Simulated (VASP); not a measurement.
Crystal: LaHg.

```xyz
2
Lattice="3.8370 0.0000 0.0000 0.0000 3.8370 0.0000 0.0000 0.0000 3.8370" Properties=species:S:1:pos:R:3 pbc="T T T"
La    0.0000    0.0000    0.0000
Hg    1.9185    1.9185    1.9185
```

The cell comes from a database or a generator and needn't be the stable form of this composition.

* Program: VASP 6.6.1
* Task: relaxation of cell and atoms
* Functional: PBE
* Potentials or basis: VASP PAW PBE potentials, release 64 (La, Hg)
* Cutoff: 600 eV
* k mesh: 12 × 12 × 12
* Occupations: gaussian, width 0.1 eV
* Spin: no spin polarisation

At the start: pressure 3.4 GPa; volume 28.25 Å³/atom.

How do energy, volume and symmetry change on relaxing?

Over 5 steps the energy falls by 17.8 meV/atom and the volume is 29.99 Å³/atom (+6.2 %); space group Pm-3m (No. 221, to 0.05 Å).

Step by step:
| step | energy change (eV) | largest force (eV/Å) | pressure (GPa) | volume (Å³) |
| --- | --- | --- | --- | --- |
| 1 | 0.0000 | 0.0000 | 3.44 | 56.49 |
| 2 | -0.0286 | 0.0000 | -1.22 | 61.59 |
| 3 | -0.0356 | 0.0000 | 0.03 | 59.96 |
| 4 | -0.0356 | 0.0000 | -0.03 | 60.03 |
| 5 | -0.0356 | 0.0000 | 0.02 | 59.98 |

Final structure:
```
CELL_PARAMETERS angstrom
3.91441 0.00000 0.00000
0.00000 3.91441 0.00000
0.00000 0.00000 3.91441
ATOMIC_POSITIONS crystal
La 0.00000 0.00000 0.00000
Hg 0.50000 0.50000 0.50000
```

The PBE cell relaxation behind this (2 atoms in its input) took 7.2 min (wall time) on one MPI rank of Intel Xeon Platinum 8488C (Sapphire Rapids). Launch command: `mpirun -np 1 vasp_std > vasp.out`. The host was shared with other jobs, which can slow a run.
